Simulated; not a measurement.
Theory: DFT PBE, scalar-relativistic, plane waves, PAW. Cutoff 420 eV, Γ-centred meshes of about 0.25 Å⁻¹ or finer for metals and 0.3 Å⁻¹ for insulators (2π included), Gaussian smearing. No spin polarisation.

These relaxed cells of AlMoW3 all derive from the bcc lattice, more or less distorted, and differ in how Al, Mo and W are arranged on its sites.

Cell 1.

```xyz
5
Lattice="-1.6109 1.6109 7.6318 1.6109 -1.6109 7.6318 1.6109 1.6109 -7.6318" Properties=species:S:1:pos:R:3 pbc="T T T"
Al    0.0000    0.0000    0.0097
Mo    0.0000    0.0000    9.1863
W     0.0000    0.0000    2.9810
W     0.0000    0.0000    6.0769
W     0.0000    0.0000   12.2734
```

Cell 2.

```xyz
5
Lattice="-1.6169 1.6169 7.5737 1.6169 -1.6169 7.5737 1.6169 1.6169 -7.5737" Properties=species:S:1:pos:R:3 pbc="T T T"
Al    0.0000    0.0000    0.0002
Mo    0.0000    0.0000    2.9548
W     0.0000    0.0000    9.1163
W     0.0000    0.0000    6.0373
W     0.0000    0.0000   12.1864
```

Cell 3.

```xyz
5
Lattice="2.2406 1.2936 4.5453 -2.2406 1.2936 4.5453 0.0000 -2.5872 4.5453" Properties=species:S:1:pos:R:3 pbc="T T T"
Al    0.0000    0.0000    0.0086
Mo    0.0000    0.0000    5.4856
W     0.0000    0.0000    2.8287
W     0.0000    0.0000    8.1364
W     0.0000    0.0000   10.8128
```

Task: Rank the orderings by energy per atom.

Result: Cell 3 (R3m) is lowest; cell 1 (I4mm) lies 57 meV/atom higher and cell 2 (I4mm) lies 109 meV/atom higher. Cell 3, 15.8 Å³/atom, no gap on its mesh: Al has 3 Mo at 2.75 Å, 5 W at 2.76–2.83 Å and 6 W at 3.10–3.11 Å; Mo has 5 W at 2.65–2.70 Å, 3 Al at 2.75 Å and 6 W at 3.20–3.21 Å; around W on its first site lie 1 Mo at 2.66 Å, 6 W at 2.70–2.81 Å, 1 Al at 2.82 Å, 3 Al at 3.11 Å and 3 Mo at 3.20 Å; W on its second site has 1 Mo at 2.65 Å, 4 W at 2.68–2.70 Å, 3 Al at 2.76 Å, 3 W at 3.19 Å and 3 Mo at 3.21 Å; 1 more site not described. Cell 1, 15.8 Å³/atom, no gap on its mesh: Al has 4 Mo at 2.75 Å, 4 W at 2.76 Å, 2 W at 2.97–3.00 Å and 4 Al at 3.22 Å; around Mo lie 4 W at 2.69 Å, 4 Al at 2.75 Å, 2 W at 3.09–3.11 Å and 4 Mo at 3.22 Å; W on its first site is surrounded by 4 Mo at 2.69 Å, 4 W at 2.82 Å, 1 Al at 2.97 Å and 5 W at 3.10–3.22 Å; W on its second site has 4 W at 2.69 Å, 4 Al at 2.76 Å, 5 W at 3.10–3.22 Å and 1 Mo at 3.11 Å; 1 more site not described. Cell 2, 15.8 Å³/atom, no gap on its mesh: around Al lie 8 W at 2.76 Å, 1 Mo at 2.95 Å, 1 W at 2.96 Å and 4 Al at 3.23 Å; Mo has 8 W at 2.69–2.82 Å, 1 Al at 2.95 Å, 1 W at 3.08 Å and 4 Mo at 3.23 Å; W on its first site has 4 Mo at 2.69 Å, 4 Al at 2.76 Å and 6 W at 3.07–3.23 Å; W on its second site has 4 W at 2.69 Å, 4 Al at 2.76 Å, 5 W at 3.08–3.23 Å and 1 Mo at 3.08 Å; 1 more site not described.

Spin–orbit coupling, which can matter for W, is left out. Trial moments fell under 0.15 μB along the way in I4mm; another start might hold them. With atoms moved at random, cell 3 came back. Cell 1 and cell 2 had no clear such test and can be saddle points. Other orderings may lie lower. Some structure types and database cells were kept out of the candidates from the start, so a known form may be missing.

Wall times, where recorded: PBE single point (2 runs, 5 atoms), 67 to 71 s each on one thread; PBE cell relaxation (3 runs, 5 atoms), 5.2 to 6.3 min each on one thread; PBE phonon run, 11 min on 3 threads. They ran on Intel Xeon Platinum 8259CL (Skylake/Cascade Lake). Launch command of the longest: `dft run input.yaml --threads 3 --pin off --max-ram 7680MiB --backend cpu --events-out ev --progress --plain --runs-dir out`. This isn't a like-for-like benchmark. The hosts were shared, so the times are rough. The program was a development build.
